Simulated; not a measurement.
Method: DFT PBE, scalar-relativistic, plane waves, PAW. All cells share a 420 eV cutoff and Γ-centred k meshes spaced at most about 0.3 Å⁻¹ (about 0.25 or finer for metals, 2π included). No spin polarisation.

Temperature and zero-point effects are left out.

Question: Which of these relaxed structures of TiOsC4N4 is the lowest in energy?
1.

```xyz
10
Lattice="5.8169 0.0000 0.0000 0.0000 5.8169 0.0000 0.0000 0.0000 5.8169" Properties=species:S:1:pos:R:3 pbc="T T T"
Ti    2.9085    2.9085    2.9085
Os    0.0000    0.0000    0.0000
C     1.1021    1.1021    1.1021
C     1.1021    4.7148    4.7148
C     4.7148    1.1021    4.7148
C     4.7148    4.7148    1.1021
N     1.7980    1.7980    1.7980
N     1.7980    4.0189    4.0189
N     4.0189    1.7980    4.0189
N     4.0189    4.0189    1.7980
```

2.

```xyz
10
Lattice="5.9379 0.0000 0.0000 0.0000 5.9379 0.0000 0.0000 0.0000 5.9379" Properties=species:S:1:pos:R:3 pbc="T T T"
Ti    0.0000    0.0000    0.0000
Os    2.9689    2.9689    2.9689
C     1.1797    1.1797    1.1797
C     1.1797    4.7582    4.7582
C     4.7582    1.1797    4.7582
C     4.7582    4.7582    1.1797
N     1.8713    1.8713    1.8713
N     1.8713    4.0666    4.0666
N     4.0666    1.8713    4.0666
N     4.0666    4.0666    1.8713
```

3.

```xyz
10
Lattice="7.4367 0.0000 0.0000 0.0000 7.4367 0.0000 0.0000 0.0000 2.9571" Properties=species:S:1:pos:R:3 pbc="T T T"
Ti    0.0000    0.0000    0.0000
Os    3.7183    3.7183    0.0000
C     1.5056    5.9310    0.0000
C     5.9310    1.5056    0.0000
C     1.5056    1.5056    0.0000
C     5.9310    5.9310    0.0000
N     2.3397    5.0970    0.0000
N     5.0970    2.3397    0.0000
N     2.3397    2.3397    0.0000
N     5.0970    5.0970    0.0000
```

Answer: 1. The next of these, cell 3, lies 231 meV/atom higher. Forms: cell 1 P-43m; cell 3 P4/mmm; cell 2 P-43m. All come from invented guesses. Even the lowest of the cells shown lies +0.21 eV/atom against the elements.

These runs have no spin–orbit coupling, which can matter for Os. Cells relaxed within their symmetry can be saddle points. Some structure types and database cells were kept out of the candidates from the start, so a known form may be missing.
